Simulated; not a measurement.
All numbers below come from DFT PBE, scalar-relativistic, plane waves, PAW. Settings: cutoff 420 eV, Γ-centred meshes spaced at most about 0.3 Å⁻¹, and about 0.25 Å⁻¹ or finer for metals (2π included), Gaussian smearing. No spin polarisation.

These are static total energies at zero pressure.

Problem. Order these relaxed structures of Be3CdSe by energy, lowest first, with the energy over the lowest of them.
A.

Space group P-6m2 (No. 187). a = 4.199 Å, b = 4.199 Å, c = 4.847 Å, α = 90.00°, β = 90.00°, γ = 120.00°
| atom | site | symmetry | x | y | z |
| --- | --- | --- | --- | --- | --- |
| Be | 2h | 3m. | 0.3333 | 0.6667 | 0.7502 |
| Be | 1b | -6m2 | 0.0000 | 0.0000 | 0.5000 |
| Cd | 1a | -6m2 | 0.0000 | 0.0000 | 0.0000 |
| Se | 1f | -6m2 | 0.6667 | 0.3333 | 0.5000 |

B.

Space group Pm-3m (No. 221). a = 4.400 Å, b = 4.400 Å, c = 4.400 Å, α = 90.00°, β = 90.00°, γ = 90.00°
```json
{"atom": "Be", "site": "3c", "symmetry": "4/mm.m", "x": "0.0000", "y": "0.5000", "z": "0.5000"}
{"atom": "Cd", "site": "1a", "symmetry": "m-3m", "x": "0.0000", "y": "0.0000", "z": "0.0000"}
{"atom": "Se", "site": "1b", "symmetry": "m-3m", "x": "0.5000", "y": "0.5000", "z": "0.5000"}
```

Solution. A (0 meV/atom), B (381 meV/atom). Forms: A P-6m2; B antiperovskite type, Pm-3m. Counting Be or Cd atoms around Se (for each partner element, those within 1.25 times its shortest distance or 1.15 times the sum of covalent radii, where it is the nearest in units of that sum or under 1.3): A has Se 15; B has Se 6. Both come from invented guesses. The lowest form computed isn't among them: it has space group P4mm (No. 99), 14.6 Å³/atom and lies 141 meV/atom below the best shown. Even the lowest of the cells shown lies +0.52 eV/atom against the elements.

Cells relaxed within their symmetry can be saddle points. Some candidate types were left out of the draw beforehand, so a known form may be missing.
